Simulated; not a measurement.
SrTe built on the rocksalt prototype, relaxed with r2SCAN. Space group Fm-3m (No. 225), cubic; a = 6.706 Å in the conventional setting, 37.69 Å³ an atom. Around Sr lie 6 Te at 3.35 Å; around Te lie 6 Sr at 3.35 Å.

The axes x, y and z are those of this cell:
```xyz
2
Lattice="0.0000 3.3528 3.3528 3.3528 0.0000 3.3528 3.3528 3.3528 0.0000" Properties=species:S:1:pos:R:3 pbc="T T T"
Sr    0.0000    0.0000    0.0000
Te    3.3528    3.3528    3.3528
```

Unstrained: PBE gives an indirect gap of 1.769 eV, from Γ to X; the least direct gap is 2.491 eV at X. The r2SCAN gap is indirect, 2.170 eV (Γ to X), below the direct gap of 2.908 eV at X. With HSE06 the valence top lies at Γ and the conduction bottom at X, 2.492 eV higher; the smallest vertical gap, at X, is 3.295 eV. Meshes: PBE 6×6×6, r2SCAN 6×6×6, HSE06 4×4×4. Strains are changes of length per length. After each strain the atoms were relaxed again with r2SCAN within the symmetry that the strain leaves, so tilts or polar shifts that break it weren't tested; points keep the names that they have in the unstrained zone. The values are computed, spin-unpolarised, and not measurements.

Question: For epitaxial +2.5 % in the plane normal to [111], how far does the free direction move, and what happens to the gap?

Answer: The normal strain at zero normal stress is -2.04 %, 0.81 of the in-plane strain with the sign turned. PBE: the gap goes from 1.769 to 1.696 eV (-0.073 eV); with r2SCAN the top three valence levels at Γ, degenerate before, become 1+2 from the top over 206 meV. r2SCAN: the gap goes from 2.170 to 2.091 eV (-0.079 eV). HSE06: the gap goes from 2.492 to 2.413 eV (-0.079 eV).

Question: One strain changed the r2SCAN stress by xx +1.96, yy +1.96, zz +1.96, xy +0.51, xz +0.51, yz +0.51 GPa (compression positive) and the gap by -0.298 eV (PBE), -0.305 eV (r2SCAN), -0.317 eV (HSE06). Which kind of strain was it, and roughly how large?

Answer: Uniaxial -5.0 % along [111], other directions held. The pattern of the stress gives the kind; the size needs the stiffness, so it is an estimate.

Question: One strain changed the r2SCAN stress by xx -2.23, yy -2.23, zz +0.04 GPa (compression positive) and the gap by +0.095 eV (PBE), +0.089 eV (r2SCAN), +0.106 eV (HSE06). Which kind of strain was it, and roughly how large?

Answer: Epitaxial +3.0 % in the xy plane, free normal strain -0.84 %. The pattern of the stress gives the kind; the size needs the stiffness, so it is an estimate.

Question: Apply uniaxial -0.5 % along z, other directions held. How far does the gap move, against the unstrained cell?

Answer: PBE: the gap goes from 1.769 to 1.753 eV (-0.016 eV). r2SCAN: the gap goes from 2.170 to 2.153 eV (-0.017 eV). HSE06: the gap goes from 2.492 to 2.476 eV (-0.016 eV). The r2SCAN energy rises by 0.3 meV an atom.

Question: One strain changed the r2SCAN stress by xx -1.59, yy -1.59, zz +0.01 GPa (compression positive) and the gap by +0.064 eV (PBE), +0.060 eV (r2SCAN), +0.071 eV (HSE06). Which kind of strain was it, and roughly how large?

Answer: Epitaxial +2.0 % in the xy plane, free normal strain -0.55 %. The pattern of the stress gives the kind; the size needs the stiffness, so it is an estimate.

Spin-orbit coupling is left out, which matters wherever the heavy atoms make up the band edges.

The meshes of the hybrids are coarse, so their gaps aren't converged to the digits shown.

The splittings at Γ are without spin-orbit coupling, which regroups them where it is of like size or larger.

Wall time of the runs with 2 atoms in the input: PBE single point (6 runs), 3.1 to 7.2 s each; r2SCAN single point (6 runs), 7.3 to 14 s each; HSE06 single point (6 runs), 72 s to 2.6 min each. They ran on 2 threads (processor not recorded). This isn't a like-for-like benchmark. The program was a development build.
